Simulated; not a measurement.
**Calculated ⁵⁷Fe Mössbauer parameters for LiFePO₄**

Cell: a measured structure from the Crystallography Open Database (COD), ions relaxed with PBE at fixed cell.

```xyz
28
Lattice="10.3244 0.0000 0.0000 0.0000 6.0064 0.0000 0.0000 0.0000 4.6901" Properties=species:S:1:pos:R:3 pbc="T T T"
Li    0.0000    0.0000    0.0000
Li    5.1622    0.0000    2.3451
Li    5.1622    3.0032    2.3451
Li    0.0000    3.0032    0.0000
Fe    2.9091    1.5016    4.5701
Fe    2.2531    4.5048    2.2250
Fe    8.0713    1.5016    2.4651
Fe    7.4153    4.5048    0.1200
P     0.9738    1.5016    1.9695
P     4.1884    4.5048    4.3146
P     6.1360    1.5016    0.3755
P     9.3506    4.5048    2.7206
O     0.9749    1.5016    3.5043
O     4.1873    4.5048    1.1593
O     6.1371    1.5016    3.5308
O     9.3495    4.5048    1.1858
O     4.7061    1.5016    0.9876
O     0.4561    4.5048    3.3326
O     9.8683    1.5016    1.3575
O     5.6183    4.5048    3.7025
O     1.7172    0.2659    1.3407
O     3.4450    5.7405    3.6857
O     6.8794    2.7373    1.0044
O     8.6072    3.2691    3.3494
O     8.6072    5.7405    3.3494
O     6.8794    0.2659    1.0044
O     3.4450    3.2691    3.6857
O     1.7172    2.7373    1.3407
```

Atom numbers follow the list; atoms alike are taken as one site, whose name carries the number of the first.

All values are calculated (DFT, PBE+U (U = 4.0 eV on Fe d), plane waves and PAW, scalar-relativistic, collinear spin, 420 eV cutoff, Γ-centred 3×4×5 k-points, Fermi–Dirac smearing 0.02 eV), not measured. Start moments as typed (μB): 0 0 0 0 4 4 -4 -4 0 0 0 0 0 0 0 0 0 0 0 0 0 0 0 0 0 0 0 0 by atom.

Isomer shifts (against α-Fe) follow from the electron density at the nucleus, δ = α(ρ − ρ₀), with α = -0.366 mm s⁻¹ a₀³ and ρ₀ = 14904.00 a₀⁻³ from a line fitted to 10 measured compounds at this level of theory (rms miss 0.11 mm/s). ΔE_Q = ½eQV_zz(1 + η²/3)^½ with Q = 0.160 b for the 14.4 keV state. B_c is the Fermi-contact field along the atom's own moment; orbital and dipolar fields are not included.

Task: What would the ⁵⁷Fe spectrum's parameters be?

Result: 

```
site       atoms         first shell  ρ − ρ₀ (a₀⁻³)  δ (mm/s)  ΔE_Q (mm/s)     η  |m| (μB)  B_c (T)
  Fe  5, 6, 7, 8  6 O at 2.05–2.25 Å          -3.44      1.26         2.95  0.45      3.41    -29.8
```

The shift of Fe is typical of high-spin Fe(II).

The largest force is 0.3 eV/Å, so the atoms aren't at the calculated equilibrium and relaxing them would move these values. Runs of this kind can end above the lowest electronic state. With these PAW files V_zz is typically within 2 to 3 % of all-electron values, but misses above 10 % occur on Fe. The magnetic order is the one that the run reached from its start moments, not necessarily the measured one; the program found signs of a lower order. Semilocal functionals underestimate the core's spin polarisation, so contact fields of ionic iron come out too small in magnitude.

Hardware: 4 threads of Intel Xeon 6975P-C (Granite Rapids) (x86_64; 48 cores open to the job, memory cap 10.0 GiB, no GPU), a shared host with a load of 0.3 a core. Wall time 1.8 min, CPU time 6.9 min, peak memory 4.3 GiB.
